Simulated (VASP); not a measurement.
# Be6HC in VASP: a series of runs

Runs on Be6HC. Level: PBEsol. Tasks: single point.

All numbers are computed with VASP 6.6.1; they aren't measurements. Logs are shortened: lines on timing, memory, paths and dates and some standing lists are left out, and cuts for length are marked.

## (1) The structure

The cell holds a slab with vacuum, 16 atoms: a = 4.580 Å, b = 4.580 Å, c = 18.588 Å, α = 90.00°, β = 90.00°, γ = 60.00°.

The cell was built by a generator and needn't be a form met in nature.

## (2) Single point, PBEsol

The input, INCAR:

```
PREC = Accurate
ENCUT = 520
EDIFF = 1E-6
ISMEAR = -1
SIGMA = 0.05
LREAL = Auto
LASPH = T
NELM = 60
ALGO = Normal
ISIF = 2
LWAVE = F
LCHARG = F
GGA = PS
NBANDS = 31
```

The input, KPOINTS:

```
Automatic mesh
0
Gamma
  3 3 1
```

The input, POSCAR:

```
Be6HC
1.0
    4.5800000000      0.0000000000      0.0000000000
    2.2900000000      3.9663960000      0.0000000000
    0.0000000000      0.0000000000     18.5884300000
Be C H
12 2 2
Direct
    0.0000000000      0.0000000000      0.0537969048
    0.5000000000      0.0000000000      0.0537969048
   -0.0000002521      0.5000005042      0.0537969048
    0.4999997479      0.5000005042      0.0537969048
   -0.1610041681      0.3308292969      0.1582435956
    0.3329821718      0.3332496301      0.1600296529
   -0.1636357884      0.8318130615      0.1559141896
    0.3288714905      0.8416456652      0.1576356906
   -0.0069641132      0.0065046455      0.2591558297
    0.4939438194      0.0015883437      0.2582843199
   -0.0320804034      0.5023704138      0.2506666781
    0.4951485104      0.5178252499      0.2401278645
    0.1026702712      0.4317773616      0.3444669614
   -0.1314448163      0.8181734754      0.3142062025
    0.1906082932      0.3010541560      0.4010236475
   -0.2977961513      0.9910508179      0.3606221720
```

Potentials or basis: VASP PAW PBE potentials, release 64 (Be, C, H).

Command:

```
> cat potpaw_PBE.64/Be/POTCAR potpaw_PBE.64/C/POTCAR potpaw_PBE.64/H/POTCAR > POTCAR
> mpirun -np 1 vasp_std > vasp.out
```

OUTCAR:

```text
PREC = Accurate
   ENCUT = 520
   EDIFF = 1E-6
   ISMEAR = -1
   LREAL = Auto
   LASPH = T
   NELM = 60
   ISIF = 2
   GGA = PS

 ion  position               nearest neighbor table
   1  0.000  0.000  0.054-   3 2.29   4 2.29   2 2.29   2 2.29   4 2.29   3 2.29   7 2.31   8 2.33
                             5 2.34
   2  0.500  0.000  0.054-   3 2.29   4 2.29   1 2.29   1 2.29   3 2.29   4 2.29   7 2.32   8 2.33
                             6 2.38
   3  1.000  0.500  0.054-   1 2.29   2 2.29   4 2.29   4 2.29   1 2.29   2 2.29   7 2.31   5 2.34
                             6 2.38
   4  0.500  0.500  0.054-   1 2.29   2 2.29   3 2.29   3 2.29   2 2.29   1 2.29   8 2.36   5 2.36
                             6 2.38
   5  0.839  0.331  0.158-  12 2.04  11 2.09   8 2.24   6 2.27   9 2.27   7 2.29   7 2.29   6 2.31
                             8 2.34   3 2.34   1 2.34   4 2.36
   6  0.333  0.333  0.160-  12 2.03  11 2.22  10 2.25   8 2.26   5 2.27   7 2.28   7 2.30   5 2.31
                             8 2.32   3 2.38   2 2.38   4 2.38
   7  0.836  0.832  0.156-  11 2.20   8 2.28   6 2.28   5 2.29   5 2.29   6 2.30   8 2.30   3 2.31
                             1 2.31   2 2.32   9 2.33  10 2.34
   8  0.329  0.842  0.158-  12 2.00   5 2.24   6 2.26  10 2.27   7 2.28   7 2.30   9 2.31   6 2.32
                             1 2.33   2 2.33   5 2.34   4 2.36
   9  0.993  0.007  0.259-  14 1.61  11 2.22   5 2.27  10 2.28  12 2.30  10 2.30   8 2.31   7 2.33
                            12 2.34  11 2.37
  10  0.494  0.002  0.258-  14 1.81  11 2.24  12 2.24   6 2.25   8 2.27   9 2.28   9 2.30   7 2.34
                            11 2.36
  11  0.968  0.502  0.251-  14 1.74  13 1.82   5 2.09  12 2.14   7 2.20   9 2.22   6 2.22  10 2.24
                            10 2.36   9 2.37
  12  0.495  0.518  0.240-   8 2.00   6 2.03   5 2.04  11 2.14  10 2.24   9 2.30   9 2.34
  13  0.103  0.432  0.344-  15 1.18  14 1.64  11 1.82
  14  0.869  0.818  0.314-  16 1.16   9 1.61  13 1.64  11 1.74  10 1.81
  15  0.191  0.301  0.401-  13 1.18
  16  0.702  0.991  0.361-  14 1.16

  LATTYP: Found a hexagonal cell.
 ALAT       =     4.5799996975
 C/A-ratio  =     4.0586094384

  Lattice vectors:

 A1 = (  -2.2900000000,  -3.9663960000,   0.0000000000)
 A2 = (   4.5800000000,   0.0000000000,   0.0000000000)
 A3 = (   0.0000000000,   0.0000000000,  18.5884300000)

Analysis of symmetry for initial positions (statically):
=====================================================================
 Subroutine PRICEL returns:
 Original cell was already a primitive cell.

 Routine SETGRP: Setting up the symmetry group for a
 hexagonal supercell.

 Subroutine GETGRP returns: Found  1 space group operations
 (whereof  1 operations were pure point group operations)
 out of a pool of 24 trial point group operations.

The static configuration has the point symmetry C_1 .

Analysis of symmetry for dynamics (positions and initial velocities):
=====================================================================
 Subroutine PRICEL returns:
 Original cell was already a primitive cell.

 Routine SETGRP: Setting up the symmetry group for a
 hexagonal supercell.

 Subroutine GETGRP returns: Found  1 space group operations
 (whereof  1 operations were pure point group operations)
 out of a pool of 24 trial point group operations.

The dynamic configuration has the point symmetry C_1 .

 Subroutine INISYM returns: Found  1 space group operations
 (whereof  1 operations are pure point group operations),
 and found     1 'primitive' translations

----------------------------------------------------------------------------------------

                                     Primitive cell

  volume of cell :     337.6792

  direct lattice vectors                    reciprocal lattice vectors
     4.580000000  0.000000000  0.000000000     0.218340611 -0.126059022  0.000000000
     2.290000000  3.966396000  0.000000000     0.000000000  0.252118044  0.000000000
     0.000000000  0.000000000 18.588430000     0.000000000  0.000000000  0.053796905

  length of vectors
     4.580000000  4.579999697 18.588430000     0.252118027  0.252118044  0.053796905

  position of ions in fractional coordinates (direct lattice)
     0.000000000  0.000000000  0.053796905
     0.500000000  0.000000000  0.053796905
     0.999999748  0.500000504  0.053796905
     0.499999748  0.500000504  0.053796905
     0.838995832  0.330829297  0.158243596
     0.332982172  0.333249630  0.160029653
[... 8 lines left out ...]
     0.190608293  0.301054156  0.401023647
     0.702203849  0.991050818  0.360622172

  ion indices of the primitive-cell ions
   primitive index   ion index
                 1           1
                 2           2
                 3           3
                 4           4
                 5           5
                 6           6
[... 8 lines left out ...]
                15          15
                16          16

----------------------------------------------------------------------------------------

 KPOINTS: Automatic mesh

Automatic generation of k-mesh.
 Grid dimensions read from file:
 generate k-points for:    3    3    1

 Generating k-lattice:

  Cartesian coordinates                     Fractional coordinates (reciprocal lattice)
     0.072780204 -0.042019674  0.000000000     0.333333333 -0.000000000  0.000000000
     0.000000000  0.084039348  0.000000000     0.000000000  0.333333333  0.000000000
     0.000000000  0.000000000  0.053796905     0.000000000  0.000000000  1.000000000

  Length of vectors
     0.084039342  0.084039348  0.053796905

  Shift w.r.t. Gamma in fractional coordinates (k-lattice)
     0.000000000  0.000000000  0.000000000

 Subroutine IBZKPT returns following result:
 ===========================================

 Found      5 irreducible k-points:

 Following reciprocal coordinates:
            Coordinates               Weight
  0.000000  0.000000  0.000000      1.000000
  0.333333 -0.000000  0.000000      2.000000
  0.333333  0.333333  0.000000      2.000000
  0.000000  0.333333  0.000000      2.000000
 -0.333333  0.333333  0.000000      2.000000
   k-points           NKPTS =      5   k-points in BZ     NKDIM =      5   number of bands    NBANDS=     31
   number of dos      NEDOS =    301   number of ions     NIONS =     16
   total plane-waves  NPLWV = 181440
   dimension x,y,z NGX =    36 NGY =   36 NGZ =  140
   dimension x,y,z NGXF=    72 NGYF=   72 NGZF=  280
   ions per type =              12   2   2
   NGX,Y,Z   is equivalent  to a cutoff of  13.07, 13.07, 12.52 a.u.
   NGXF,Y,Z  is equivalent  to a cutoff of  26.13, 26.13, 25.04 a.u.
 SYSTEM =  unknown system
   PREC   = accura    normal or accurate (medium, high low for compatibility)
   ISTART =      0    job   : 0-new  1-cont  2-samecut
   ICHARG =      2    charge: 1-file 2-atom 10-const
   ISPIN  =      1    spin polarized calculation?
   LNONCOLLINEAR =      F non collinear calculations
   LSORBIT =      F    spin-orbit coupling
   LASPH  =      T    aspherical Exc in radial PAW
   ENCUT  =  520.0 eV  38.22 Ry    6.18 a.u.   8.52  8.52 34.56*2*pi/ulx,y,z
   NELM   =     60;   NELMIN=  2; NELMDL= -5     # of ELM steps
   EDIFF  = 0.1E-05   stopping-criterion for ELM
   LREAL  =      T    real-space projection
   EDIFFG = 0.1E-04   stopping-criterion for IOM
   NSW    =      0    number of steps for IOM
   IBRION =     -1    ionic relax: 0-MD 1-quasi-New 2-CG
   NFREE  =      0    steps in history (QN), initial steepest desc. (CG)
   ISIF   =      2    stress and relaxation
   ISYM   =      2    0-nonsym 1-usesym 2-fastsym
   POTIM  = 0.5000    time-step for ionic-motion
   TEBEG  =    0.0;   TEEND  =   0.0 temperature during run
   PSTRESS=    0.0 pullay stress
   NELECT =      34.0000    total number of electrons
   NUPDOWN=      -1.0000    fix difference up-down
   EMIN   =  10.00;   EMAX   =-10.00  energy-range for DOS
   EFERMI =   0.00;   METHOD = LEGACY
   ISMEAR =    -1;   SIGMA  =   0.05  broadening in eV -4-tet -1-fermi 0-gaus
   EFERMI_NEDOS =   21; number of points for ismear=-14 and -15
   IALGO  =     38    algorithm
   IMIX   =      4    mixing-type and parameters
     AMIX     =   0.40;   BMIX     =  1.00
     AMIX_MAG =   1.60;   BMIX_MAG =  1.00
  volume/ion in A,a.u.               =      21.10       142.42
  Fermi-wavevector in a.u.,A,eV,Ry     =   0.761611  1.439236  7.892072  0.580051
  Thomas-Fermi vector in A             =   1.860889
   LORBIT       =      0    0 simple, 1 ext, 2 COOP (PROOUT), +10 PAW based schemes
   GGA     = PS    functional components
   LHFCALC =     F    Hartree Fock is set to
   AEXX    =    0.0000 exact exchange contribution
   IVDW    =     0    specifies the selected vdW correction
   LEPSILON=     F    determine dielectric tensor
   LRPA    =     F    only Hartree local field effects (RPA)
 non-spin polarized calculation
  energy-cutoff  :      520.00
  volume of cell :      337.68
 maximum number of plane-waves:      9171
 NGX is ok and might be reduce to    36
   NGX = 17   NGY = 17   NGZ = 69

 number of electron      34.0000000 magnetization

 Free energy of the ion-electron system (eV)
  ---------------------------------------------------
  ext. energy  EPLUGINS =         0.00000000
  ---------------------------------------------------
  free energy    TOTEN  =       -65.99524054 eV

  energy without entropy =      -65.96150270  energy(sigma->0) =      -65.97837162

 E-fermi :  -0.6712     XC(G=0):  -4.8184

 val. band max:       -0.7312470251   @ k =   0.3333   0.3333   0.0000
 cond. band min:      -0.3984527139   @ k =   0.3333   0.3333   0.0000
 fundamental gap:      0.3327943112
 Fermi energy:        -0.6712056086

 k-point     1 :       0.0000    0.0000    0.0000
  band No.  band energies     occupation
      1     -14.9787      2.00000
      2     -10.7125      2.00000
      3     -10.0616      2.00000
      4      -8.3682      2.00000
      5      -7.8589      2.00000
      6      -5.7792      2.00000
[... 127 lines left out ...]
      6      -7.4466      2.00000
[... 21 lines left out ...]
     28       5.3941      0.00000
     29       5.5650      0.00000
 [bands above 29 left out]

------------------------ aborting loop because EDIFF is reached ----------------------------------------

  FORCE on cell =-STRESS in cart. coord.  units (eV):
  Direction    XX          YY          ZZ          XY          YZ          ZX
  --------------------------------------------------------------------------------------
  -------------------------------------------------------------------------------------
  Total       -3.7090837    -11.7093616     -5.1922764      3.8398206      1.7403032     -0.3537573
  in kB      -17.5983906    -55.5570965    -24.6356556     18.2186946      8.2571702     -1.6784629
  external PRESSURE =     -32.5970476 kB  Pullay stress =       0.0000000 kB

 VOLUME and BASIS-vectors are now :
 -----------------------------------------------------------------------------
  energy-cutoff  :      520.00
  volume of cell :      337.68
      direct lattice vectors                 reciprocal lattice vectors
     4.580000000  0.000000000  0.000000000     0.218340611 -0.126059022  0.000000000
     2.290000000  3.966396000  0.000000000     0.000000000  0.252118044  0.000000000
     0.000000000  0.000000000 18.588430000     0.000000000  0.000000000  0.053796905

 POSITION                                       TOTAL-FORCE (eV/Angst)
 -----------------------------------------------------------------------------------
      0.00000      0.00000      1.00000         0.197714      0.057417      0.265970
      2.29000      0.00000      1.00000        -0.136773      0.142601      0.211368
      5.72500      1.98320      1.00000         0.018527     -0.138796      0.243762
      3.43500      1.98320      1.00000        -0.103131     -0.010086      0.248812
      4.60020      1.31220      2.94150        -0.171857     -0.172922     -0.425627
      2.28820      1.32180      2.97470        -0.124539     -0.053854     -0.736612
[... 8 lines left out ...]
      1.56240      1.19410      7.45440        -0.402085      1.423046     -1.815674
      5.48560      3.93090      6.70340         0.165310     -0.957164     -1.082748
 -----------------------------------------------------------------------------------
    total drift:                                0.002859      0.006013      0.007557

  FREE ENERGIE OF THE ION-ELECTRON SYSTEM (eV)
  ---------------------------------------------------
  free  energy   TOTEN  =       -65.9952405401 eV

  energy  without entropy=      -65.9615027012  energy(sigma->0) =      -65.97837162
```

It took 2.1 min on 1 thread of Intel Xeon Platinum 8559C (Emerald Rapids), shared host; peak memory 0.41 GiB.

What came out:

* Free energy: -65.9952 eV
* Largest force: 6.286 eV/Å
* Band gap on the k mesh: none (metal or under the smearing width)

Forces on the atoms (eV/Å):
```
Be   0.198  0.057  0.266
Be  -0.137  0.143  0.211
Be   0.019 -0.139  0.244
Be  -0.103 -0.010  0.249
Be  -0.172 -0.173 -0.426
Be  -0.125 -0.054 -0.737
Be   0.077  0.022 -0.855
Be   0.007  0.214 -0.166
Be   1.610  1.295 -1.226
Be  -0.460  0.908  0.337
Be   0.282 -1.278  0.815
Be  -0.607 -0.355  1.015
C    0.187  1.478 -2.539
C   -0.539 -2.573  5.710
H   -0.402  1.423 -1.816
H    0.165 -0.957 -1.083
```

Caveat: the k mesh is coarse (spacing up to 0.53 Å⁻¹), so the values aren't converged; the PAW data sets were made with another functional, which shifts forces and pressure a little.

(Part 1 of 2 ends here.)
